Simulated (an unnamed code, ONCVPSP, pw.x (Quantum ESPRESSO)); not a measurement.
## Equation-of-state test of one ONCV potential (lanthanum)

ONCVPSP 4.0.1.1 (patched build) input, shortened (lines: element, Z, core and valence counts, functional; n l f; lmax; l rc ep ncon nbas qcut; lloc lpopt rc5 dvloc0; l nproj debl; icmod fcfact rcfact), PBE, scalar-relativistic:

```
  La 57.00    9    4        4      upf
    1    0    2.00
    2    0    2.00
    2    1    6.00
    3    0    2.00
    3    1    6.00
    3    2   10.00
    4    0    2.00
    4    1    6.00
    4    2   10.00
    5    0    2.00
    5    1    6.00
    5    2    1.00
    6    0    2.00
    3
    0    2.55    0.00    4    7    4.20
    1    2.00    0.00    3    8    4.20
    2    3.00    0.00    3    8    4.60
    3    2.40    0.31    5    8    4.60
    4    5    1.55    6.00
    0    2    0.70
    1    2    3.20
    2    2    2.90
    3    2    0.55
    1    0.35    0.00
```

In the f channel the program set the typed energies aside and used -0.160, 0.390 Ha.

Crystal test: sc La in pw.x 7.5, no spin, 10³ k-points, Fermi–Dirac smearing 0.01 Ry, cutoffs 120/480 Ry. The reference is all-electron LAPW (unnamed code) with the same functional, mesh and smearing; V0 and B0 come from Birch–Murnaghan fits to the pressures at five volumes. Errors are pseudo minus all-electron; Δ is the rms difference of the E(V) curves that follow from these fits, minima aligned, over ±6 % about the mean V0. Mesh and smearing are coarse, so the numbers serve the comparison and aren't converged zero-temperature values; the lattice is a test structure that the element need not adopt.

All-electron: a0 = 3.331 Å (V0 = 36.94 Å³/atom), B0 = 22.3 GPa.

Task: How far does the potential miss the all-electron equation of state?

Result: mean pressure error (GPa): -0.22; a0 (Å): 3.319; a0 error (%): -0.33; B0 error (%): -1.5; Δ (meV/atom): 1.8.

```csv
V (Å³/atom),P all-electron (GPa),P pseudo (GPa)
35.159,1.20,0.93
36.084,0.55,0.30
37.009,-0.04,-0.25
37.934,-0.56,-0.75
38.859,-1.03,-1.20
```

Task: At the middle volume, how do free energy and pressure move when the wave cutoff is lowered (ecutrho kept at four times it)?

Result:

```csv
cutoff (Ry),shift of F (meV/atom),shift of P (GPa)
54,+144.9,+1.14
72,+103.7,-0.31
96,+16.9,-0.22
```

The run at the middle volume (56 k-points, 9 iterations) took about 2.4 min on one core of a shared host (Neoverse-N1, 64 threads, 124 GiB, load 57).
